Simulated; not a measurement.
## CuO under changes of volume

One of the cells (12.605 Å³/atom); the others are scaled copies at fixed shape and fractional positions:

```
Cu O
1.0
     0.00000    2.32725    2.32725
     2.32725    0.00000    2.32725
     2.32725    2.32725    0.00000
Cu O
1 1
Direct
  0.00000 0.00000 0.00000
  0.25000 0.25000 0.25000
```

Measurements of this composition are mostly on another form, of space group No. 15.

* Program: an electronic-structure code
* Functional: PBE
* Potentials or basis: all-electron LAPW, scalar-relativistic
* Cutoff: 442 eV (chosen from the basis error)
* Basis error allowed: 0.0005 eV/atom
* k mesh: 10 × 10 × 10
* Occupations: fermi-dirac, width 0.05 eV
* Spin: no spin polarisation

```csv
volume (Å³/atom),energy over the lowest point (meV/atom),pressure (GPa)
11.848,0.00,-3.0
12.100,6.78,-5.4
12.353,17.19,-7.6
12.605,30.83,-9.5
12.857,47.31,-11.2
13.109,?,?
13.361,87.50,-14.1
```

Question: What does the run at 13.109 Å³/atom give?

Answer: Energy over the lowest point 66.30 meV/atom; pressure -12.7 GPa.

Worked out: A Birch-Murnaghan fit of order 3 (a polynomial in V^(-2/3)) to the other rows has its minimum at 11.57 Å³/atom, just outside them, with B0 = V·E''(V) = 137 GPa and B' = 4.6. It gives 66.29 meV/atom at 13.109 Å³/atom, against the run's 66.30, and -dE/dV = -12.8 GPa, against -12.7.

Energies are extrapolated to zero smearing.

Caveats: an odd number of electrons without spin polarisation forces a metal; a magnetic or distorted state may lie lower; the run has no spin polarisation.

Run times: 7 timed runs behind this (PBE single point; inputs of 2 atoms) took 20 to 22 s of wall time each (median 22 s), on one thread of AMD EPYC 7R43 (Zen 3). Launch command: `dft run input.yaml --threads 1 --pin off --max-ram 3072MiB --backend cpu --events-out ev --progress --plain --runs-dir out`. The hosts were shared, so the times are rough. The program was a development build.
